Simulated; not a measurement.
This is a relaxation of cell and atoms with the program on Bi₂Se₂S (tetradymite); the level of theory is PBE-D3(BJ). The start is a rough guess from atomic radii.

```yaml
crystal:
  lattice:
    - [1.9715927, 1.1382995761, 9.200622788]
    - [-1.9715927, 1.1382995761, 9.200622788]
    - [0.0, -2.2765991522, 9.200622788]
  atoms:
    - { symbol: Bi, position: [0.4, 0.4, 0.4] }
    - { symbol: Bi, position: [0.6, 0.6, 0.6] }
    - { symbol: Se, position: [0.21, 0.21, 0.21] }
    - { symbol: Se, position: [0.79, 0.79, 0.79] }
    - { symbol: S, position: [0.0, 0.0, 0.0] }
kpoints:
  mp_grid: { grid: [8, 8, 8] }
hamiltonian:
  xc: pbe
  dispersion: d3bj
scf:
  occupations: { method: fermi_dirac, width: 0.02 }
relax:
  f_tol: 0.005
  cell: {}
```

The trajectory has 8 recorded frames, each with fractional positions and then forces in eV/Å along x, y and z. The last, and any step after a large change of cell, is solved on a basis re-selected at its cell; pressure is positive in compression.

Step 1: energy 0.0 meV/atom from step 1, largest force component 0.776 eV/Å, pressure +6.78 GPa; a = 9.478 Å, b = 9.478 Å, c = 9.478 Å, α = 24.01°, β = 24.01°, γ = 24.01°
```
Bi 0.4000 0.4000 0.4000     0.000   0.000  -0.776
Bi 0.6000 0.6000 0.6000     0.000   0.000   0.776
Se 0.2100 0.2100 0.2100     0.000   0.000  -0.716
Se 0.7900 0.7900 0.7900     0.000   0.000   0.716
S  0.0000 0.0000 0.0000     0.000   0.000   0.000
```

Step 2: energy -15.8 meV/atom from step 1, largest force component 0.969 eV/Å, pressure -3.39 GPa; a = 9.754 Å, b = 9.754 Å, c = 9.754 Å, α = 24.51°, β = 24.51°, γ = 24.51°
```
Bi 0.3964 0.3964 0.3964     0.000   0.000   0.918
Bi 0.6036 0.6036 0.6036     0.000   0.000  -0.918
Se 0.2092 0.2092 0.2092     0.000   0.000   0.969
Se 0.7908 0.7908 0.7908     0.000   0.000  -0.969
S  0.0000 0.0000 0.0000     0.000   0.000   0.000
```

Step 3: energy -47.3 meV/atom from step 1, largest force component 0.058 eV/Å, pressure -0.79 GPa; a = 9.518 Å, b = 9.518 Å, c = 9.518 Å, α = 25.13°, β = 25.13°, γ = 25.13°
```
Bi 0.3984 0.3984 0.3984     0.000   0.000  -0.034
Bi 0.6016 0.6016 0.6016     0.000   0.000   0.034
Se 0.2112 0.2112 0.2112     0.000   0.000   0.058
Se 0.7888 0.7888 0.7888     0.000   0.000  -0.058
S  0.0000 0.0000 0.0000     0.000   0.000   0.000
```

Step 4: energy -49.3 meV/atom from step 1, largest force component 0.028 eV/Å, pressure +0.36 GPa; a = 9.572 Å, b = 9.572 Å, c = 9.572 Å, α = 24.71°, β = 24.71°, γ = 24.71°
```
Bi 0.3977 0.3977 0.3977     0.000   0.000   0.028
Bi 0.6023 0.6023 0.6023     0.000   0.000  -0.028
Se 0.2117 0.2117 0.2117     0.000   0.000  -0.008
Se 0.7883 0.7883 0.7883     0.000   0.000   0.008
S  0.0000 0.0000 0.0000     0.000   0.000   0.000
```

Step 5: energy -49.6 meV/atom from step 1, largest force component 0.023 eV/Å, pressure +0.01 GPa; a = 9.629 Å, b = 9.629 Å, c = 9.629 Å, α = 24.56°, β = 24.56°, γ = 24.56°
```
Bi 0.3978 0.3978 0.3978     0.000   0.000   0.010
Bi 0.6022 0.6022 0.6022     0.000   0.000  -0.010
Se 0.2118 0.2118 0.2118     0.000   0.000   0.023
Se 0.7882 0.7882 0.7882     0.000   0.000  -0.023
S  0.0000 0.0000 0.0000     0.000   0.000   0.000
```

Step 6: energy -49.6 meV/atom from step 1, largest force component 0.007 eV/Å, pressure -0.01 GPa; a = 9.652 Å, b = 9.652 Å, c = 9.652 Å, α = 24.50°, β = 24.50°, γ = 24.50°
```
Bi 0.3976 0.3976 0.3976     0.000   0.000   0.003
Bi 0.6024 0.6024 0.6024     0.000   0.000  -0.003
Se 0.2121 0.2121 0.2121     0.000   0.000   0.007
Se 0.7879 0.7879 0.7879     0.000   0.000  -0.007
S  0.0000 0.0000 0.0000     0.000   0.000   0.000
```

Step 7: energy -49.6 meV/atom from step 1, largest force component 0.000 eV/Å, pressure 0.00 GPa; a = 9.660 Å, b = 9.660 Å, c = 9.660 Å, α = 24.48°, β = 24.48°, γ = 24.48°
```
Bi 0.3976 0.3976 0.3976     0.000   0.000   0.000
Bi 0.6024 0.6024 0.6024     0.000   0.000   0.000
Se 0.2122 0.2122 0.2122     0.000   0.000   0.000
Se 0.7878 0.7878 0.7878     0.000   0.000   0.000
S  0.0000 0.0000 0.0000     0.000   0.000   0.000
```

Step 8: energy -50.0 meV/atom from step 1, largest force component 0.000 eV/Å, pressure -0.01 GPa; a = 9.660 Å, b = 9.660 Å, c = 9.660 Å, α = 24.48°, β = 24.48°, γ = 24.48°
```
Bi 0.3976 0.3976 0.3976     0.000   0.000   0.000
Bi 0.6024 0.6024 0.6024     0.000   0.000   0.000
Se 0.2122 0.2122 0.2122     0.000   0.000   0.000
Se 0.7878 0.7878 0.7878     0.000   0.000   0.000
S  0.0000 0.0000 0.0000     0.000   0.000   0.000
```

In 7 steps the volume changed by +9.8 %; between the first SCF and the last, each on a basis chosen for its cell, the energy fell by 50.0 meV an atom. Final cell: it is trigonal, R-3m (No. 166); a = 4.095 Å, c = 28.098 Å in the conventional setting, 27.20 Å³ an atom. Around Bi lie 3 Se at 2.85 Å and 3 S at 2.98 Å; around Se lie 3 Bi at 2.85 Å; around S lie 6 Bi at 2.98 Å.

Run as `dft run input.yaml --threads 2 --pin off --max-ram 20275MiB --backend cpu --events-out ev --progress --plain --runs-dir out`. Wall time 41 s on 2 threads of AMD EPYC 7R13 Processor (Zen 3), on a shared host, load about 2.8 per core; peak host memory 0.82 GiB.

No spin polarisation. The prototype was imposed, so other structures may be more stable.
